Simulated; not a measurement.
Sb2Te2I: reading a single point

```xyz
5
Lattice="7.2614 0.0283 0.0154 0.4227 5.7500 3.8380 -1.1259 -1.0499 3.9360" Properties=species:S:1:pos:R:3 pbc="T T T"
Sb    5.0199    2.1434    4.5761
Sb    1.5845    2.2770    3.1983
Te   -0.6094    0.4931    4.6457
Te    6.6269    4.1929    3.2031
I     1.9800    3.7564    5.8815
```

Level: r2SCAN, collinear spin; 500 eV; 3×3×5 (shifted by 0, 0.5, 0.5 steps) mesh; fermi-dirac occupations (width 0.1 eV); the program, fixed geometry.

The state carries no moments; the state need not be the lowest.

Task: Is it stable against the elements?

Result: 0.40 eV an atom against the elements' usual phases (free molecules for gases, crystals otherwise, with no correction for O₂ or N₂), so at this geometry it isn't bound against them. Relaxing would lower it.

Task: Where is the largest force?

Result: The largest is on Te3: 8.81 eV/Å, components (5.99, -6.44, -0.51). It makes 174° with the line to a nearest neighbour, Sb1 at 2.30 Å, pointing away from it.

Task: Give the Bader charges.

Result: Bader charges in e: Sb +0.41 to +0.58, Te -0.33 to -0.22, I -0.44. In the mean Sb gives up most and I takes most.

Task: Is there a gap?

Result: It is a metal, with about 3.6 states/eV a cell as the mean within 0.25 eV of the Fermi level, mostly Sb p (55 %), Te p (23 %) and I p (13 %).

Task: Is the cell too large or too small?

Result: The pressure is 8.8 GPa (compression positive), so with the atoms held at these fractions the cell would first expand; the forces are large, so a full relaxation may end otherwise. The principal stresses 3.5, 5.1, 17.8 GPa differ, so its shape would change too.

Origin: a cell with a point defect, so it need not be a known compound. Caveats: the input typed no starting moments; the k mesh is coarse if the cell is a metal; atoms or cell far from equilibrium.

Timing: the run behind this (5 atoms in its input) needed 1.9 min (wall time) on one thread (processor not recorded). The program was a development build.
